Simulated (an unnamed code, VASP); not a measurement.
## Two plane-wave programs on Cr

```xyz
2
Lattice="0.0000 1.9862 4.3057 1.3798 0.0000 4.3057 1.3798 1.9862 0.0000" Properties=species:S:1:pos:R:3 pbc="T T T"
Cr    1.3798    1.9862    1.1284
Cr    1.3798    1.9862    7.4829
```

Alike in both runs: functional r2SCAN; k mesh 8 × 8 × 8; occupations gaussian, width 0.1 eV; no spin polarisation.

The unnamed code relaxed the structure, and its values are those at the end. VASP's run is a single point on that final structure, the one shown.

|  | VASP | unnamed code |
| --- | --- | --- |
| version | VASP 6.6.1 | unnamed code |
| potentials or method | VASP PAW PBE potentials, release 64 (Cr_pv) | scalar-relativistic, plane waves, PAW |
| plane-wave cutoff (eV) | 520 | 500 |
| valence electrons in the cell | 24 | 28 |

```tsv
	VASP	unnamed code	unnamed code less VASP
gap on the k mesh at the Fermi level (eV)	none	none	-
pressure (GPa)	0.8	0.0	-0.84
rms of the force components (eV/Å)	0.015	0.000	-0.0149
```

A gap of «none» marks a metal or a gap that the smearing closes. The two sets of potentials don't hold the same shells in valence.

Caveats: the PAW data sets were made with another functional, which shifts forces and pressure a little (VASP); the run has no spin polarisation. Spin polarisation is off, so any magnetic state and its effect on volume and gap are missing.
